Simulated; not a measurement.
A generator proposed this cell of Al3BSb4.

```cif
data_structure
_symmetry_space_group_name_H-M 'Amm2'
_symmetry_Int_Tables_number 38
_cell_length_a 3.9549
_cell_length_b 7.9097
_cell_length_c 11.1860
_cell_angle_alpha 90.000
_cell_angle_beta 90.000
_cell_angle_gamma 90.000
_cell_volume 349.92
loop_
_atom_site_label
_atom_site_type_symbol
_atom_site_symmetry_multiplicity
_atom_site_Wyckoff_symbol
_atom_site_fract_x
_atom_site_fract_y
_atom_site_fract_z
_atom_site_occupancy
Al1 Al 2 a 0.00000 0.00000 0.00000 1
Al2 Al 4 e 0.50000 0.25000 0.25000 1
B1 B 2 a 0.00000 0.50000 0.00000 1
Sb1 Sb 2 b 0.50000 0.50000 0.62500 1
Sb2 Sb 4 d 0.00000 0.75000 0.87500 1
Sb3 Sb 2 b 0.50000 0.50000 0.12500 1
```

These are results of an electronic-structure code, DFT PBE, scalar-relativistic, plane waves, PAW, not measurements. Plane waves to 420 eV, a k mesh through Γ of 4×4×4 on the computed 8-atom cell and Gaussian smearing (0.10 eV); no spin polarisation.

Formation energies are uncorrected and refer to the elements' standard structures at the same level.

**Question.** What does a single point on this coarse mesh give?

**Answer.** The pressure is 21.4 GPa (the mean over three directions, positive in compression), the largest force is 3.63 eV/Å, and the energy is +0.51 eV/atom against the elements. The shortest distance is 2.42 Å.

**Question.** Is it a good guess?

**Answer.** A rough one: relaxing gains about 0.41 eV/atom in 11 ionic steps and ends at +0.092 eV/atom on the finer mesh. The symmetry stays Amm2 (No. 38). The volume per atom grows by 23.9 %, from 21.9 to 27.1 Å³. The shortest distance goes from 2.42 Å (Al–Sb and B–Sb) to 2.37 Å (B–Sb). Conventional cell: a = 4.220 Å, b = 8.503 Å, c = 12.081 Å. Al on a site of symmetry mm2 is surrounded by 4 Sb at 2.61–2.68 Å; B is surrounded by 4 Sb at 2.37–2.49 Å; Sb on a site of symmetry mm2 is surrounded by 4 Al at 2.61 Å; 3 more sites not described.

The last run used a 10×6×6 mesh (in the run's order of axes) for its 8-atom cell and Gaussian smearing of 0.10 eV. Spin–orbit coupling, which can matter for Sb, is left out. The relaxation can't lower the symmetry of the start, and the grade says only how near the guess is to its own end. Symmetry constrained the relaxation, so the result can be a saddle point. Another cell of Al3BSb4 relaxed alike, in P-43m, lies 20 meV/atom lower, so this cell isn't the stable form at this level.

Wall-clock times with 8 atoms in the input, where recorded: PBE single point, 17 s; PBE cell relaxation (3 runs), 91 s to 6.8 min each. They ran on one thread of Arm Neoverse V1. Launch command: `dft run input.yaml --threads 1 --pin off --max-ram 2560MiB --backend cpu --events-out ev --progress --plain --runs-dir out`. This isn't a like-for-like benchmark. The hosts were shared with other jobs. The program was a development build.
